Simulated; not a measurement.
# Energy ranking of Tl2Se structures

Theory: DFT PBE, scalar-relativistic, plane waves, PAW. All cells share a 420 eV cutoff and Γ-centred k meshes spaced at most about 0.3 Å⁻¹ (about 0.25 or finer for metals, 2π included). No spin polarisation.

The zero of energy is the elements' standard structures at the same level; no fitted shifts are applied.

Temperature and zero-point effects are left out. Larger cells and other orderings weren't all tried, so the list isn't exhaustive. The k mesh leaves some 4 meV/atom of noise in the energy of each metallic cell. Weakly bound directions are ill-defined at this level, which has no dispersion term (P6_3/mmc, P-3m1, R3m, I4/mmm, P4/nmm), and this can change margins and order among such cells. These runs have no spin–orbit coupling, which can matter for Tl. Kohn–Sham gaps at this level usually fall short of measured ones. The missing spin–orbit coupling can work the other way here. The zero gap of P6_3/mmc, P-3m1, P4/nmm, P4/mmm may come from the functional, which often closes small gaps. The reference form of Se is held partly by dispersion forces, which this level lacks.

Invented guesses were relaxed alike, and ends that match in structure were merged. ΔE counts from the first row. Coordination counts Se atoms around Tl (those within 1.25 times the shortest such distance or 1.15 times the sum of covalent radii; the shortest distance is added where it is long for a bond; a slash parts the counts of unlike sites). The ends were matched against large subsets of the Crystallography Open Database and the Materials Project, so a missing match doesn't prove that a structure is unreported.

```tsv
#	reached from	type and space group	atoms	Å³/atom	coordination	ΔE (meV/atom)	gap on mesh (eV)	in databases
1	MoSe2 type (P6_3/mmc)	P6_3/mmc (No. 194)	6	35.5	Tl 3	0	0.00	no match
2	GeI2 type (P-3m1)	anti-cadmium iodide, P-3m1 (No. 164)	3	35.4	Tl 3	1	0.00	no match
3	random cell	anti-3R molybdenite, R3m (No. 160)	3	36.2	Tl 3	5	0.09	no match
4	Pt2W type (Immm), changed on relaxing	I4/mmm (No. 139)	3	32.8	Tl 4 from 3.2 Å	62	0.14	no match
5	ZrH2 type (I4/mmm), changed on relaxing	anti-fluorite, Fm-3m (No. 225)	3	36.1	Tl 4 from 3.3 Å	64	0.11	no match
6	LaSe2 type (P4/nmm)	P4/nmm (No. 129)	6	32.7	Tl 4 from 3.3 Å/1+4	72	0.00	no match
7	ordered vacancies on the anion sites of rock salt	P4/mmm (No. 123)	3	38.6	Tl 2 from 3.2 Å/4	322	0.00	no match
```

The first two are tied within the noise. The first: Space group P6_3/mmc (No. 194), hexagonal, a = 4.308 Å, c = 13.264 Å. Around Tl lie 3 Se at 3.07 Å; Se is surrounded by 6 Tl at 3.07 Å. Its energy over the elements is −0.37 eV/atom. A negative formation energy is needed for stability but isn't enough: competing phases decide. An observed structure of this formula, if there is one, may be missing.

Space group P6_3/mmc (No. 194). a = 4.308 Å, b = 4.308 Å, c = 13.264 Å, α = 90.00°, β = 90.00°, γ = 120.00°
```
atom  site  symmetry       x       y       z
  Tl    4f       3m.  0.3333  0.6667  0.3862
  Se    2b      -6m2  0.0000  0.0000  0.2500
```

The second: Space group P-3m1 (No. 164), trigonal, a = 4.506 Å, c = 6.035 Å. Around Tl lie 3 Se at 3.08 Å; Se is surrounded by 6 Tl at 3.08 Å. Counting Se atoms around Tl, the first and the second both have Tl 3. Cells relaxed within their symmetry can be saddle points.

```cif
data_structure
_symmetry_space_group_name_H-M 'P-3m1'
_symmetry_Int_Tables_number 164
_cell_length_a 4.5063
_cell_length_b 4.5063
_cell_length_c 6.0352
_cell_angle_alpha 90.000
_cell_angle_beta 90.000
_cell_angle_gamma 120.000
_cell_volume 106.14
loop_
_atom_site_label
_atom_site_type_symbol
_atom_site_symmetry_multiplicity
_atom_site_Wyckoff_symbol
_atom_site_fract_x
_atom_site_fract_y
_atom_site_fract_z
_atom_site_occupancy
Tl1 Tl 2 d 0.33333 0.66667 0.27322 1
Se1 Se 1 a 0.00000 0.00000 0.00000 1
```
